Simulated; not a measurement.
# From a trial cell to the properties of Ti (hcp)

**The experiment.** The Crystallography Open Database holds a cell as deposited of hexagonal Ti (space group P6_3/mmc), temperature not stated (2013): a, c = 2.950, 4.686 Å, 17.66 Å³/atom.

The computed numbers are results of PBE, scalar-relativistic (no spin polarisation) in a plane-wave PAW code at 420 eV, Γ-centred 16×16×10 mesh, 0.05 eV Gaussian smearing; PAW files: the program's generated set soft_2.

The start, 0 % under the database's volume:

```
Ti
1.0
     2.95000    0.00000    0.00000
    -1.47500    2.55477    0.00000
     0.00000    0.00000    4.68460
Ti
2
Direct
  0.33333 0.66667 0.75000
  0.66667 0.33333 0.25000
```

The runs in order:

```csv
run,level,k-mesh,kind,V (Å³/atom),P (GPa),E − E(final) (meV/atom),gap on the mesh (eV)
1,PBE,16×16×10,cell and atoms relaxed,17.38,0.0,0.0,metal
```

The cell is relaxed to zero pressure at this level.

The final structure (symmetry read at 0.01 Å). The structure is hexagonal, space group P6_3/mmc (No. 194). Conventional cell: a = 2.939 Å, b = 2.939 Å, c = 4.647 Å, α = 90.00°, β = 90.00°, γ = 120.00°. Around Ti (site symmetry -6m2) lie 12 Ti at 2.88 to 2.94 Å. (Shells end 15 % past the nearest neighbour.)

- At the final geometry the gap, band path included, is zero (metallic).

**Against experiment.** PBE gives 2.939, 4.647 Å and 17.38 Å³/atom, −1.5 % in volume (−0.5 % in length) from the database's cell. PBE more often overestimates volumes; a smaller cell is partly the thermal expansion and zero-point motion that the static lattice lacks.

Wall-clock times with 2 atoms in the input: PBE single point, 22 s; PBE cell relaxation, 24 s. They ran on 2 threads (processor not recorded). This isn't a like-for-like benchmark. The program was a development build.
